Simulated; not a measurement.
KH (NiAs type), relaxed with r2SCAN, was run in a plane-wave code under altered settings. All numbers are computed, without spin polarisation but where a row says otherwise.

```
K H
1.0
     3.89611    0.00000    0.00000
    -1.94806    3.37413    0.00000
     0.00000    0.00000    6.86446
K H
2 2
Direct
  0.00000 0.00000 0.00000
  0.00000 0.00000 0.50000
  0.33333 0.66667 0.25000
  0.66667 0.33333 0.75000
```

The base run's other keys:
```yaml
kpoints:
  mp_grid: { grid: [6, 6, 2] }
hamiltonian:
  xc: hse06
scf:
  occupations: { method: fixed }
  n_extra_bands: 5
```

It takes 10 iterations with 1775 plane waves at 420 eV and 14 k points, and leaves a mean stress of +0.19 GPa. The gap over this mesh is 4.485 eV. It ran on 4 threads of Arm Neoverse N1, on a shared host.

Outcomes, with energy and stress as changes against the base:

| setting | outcome | ΔF (meV/atom) | Δ mean stress (GPa) | gap on the mesh (eV) | iterations | wall time |
| --- | --- | --- | --- | --- | --- | --- |
| PBE hybrid, exx coeff 0.4, unscreened | converged | – | -0.1 | 6.310 | 16 | 17 s |
| PBE hybrid, exx coeff 0.05, unscreened | converged | – | +0.1 | 3.783 | 8 | 15 s |
| scf.mixing.ndim: 1 | converged | 0.0 | 0.0 | 4.485 | 13 | 17 s |

A dash marks a value that wasn't obtained or can't be compared. Stress is positive in compression. The base took 15 s. The base's mesh is coarse for a hybrid, so its own values aren't converged.

- PBE hybrid, exx coeff 0.4, unscreened. That is 40 % exact exchange, at all ranges, against HSE06's 25 % screened at 0.208 1/Å. The mean stress moves by -0.1 GPa and the gap on the mesh by +1.826 eV (to 6.310). Totals of different functionals aren't comparable.
- PBE hybrid, exx coeff 0.05, unscreened. That is 5 % exact exchange, at all ranges, against HSE06's 25 % screened at 0.208 1/Å. The mean stress moves by +0.1 GPa and the gap on the mesh by -0.701 eV (to 3.783). Totals of different functionals aren't comparable.

Within 1 meV an atom, 0.1 GPa and 0.005 eV of the base stay: scf.mixing.ndim: 1.

The stress of a hybrid is loosely converged in these runs.

The meshes of the hybrids are coarse, so their gaps aren't converged to the digits shown.
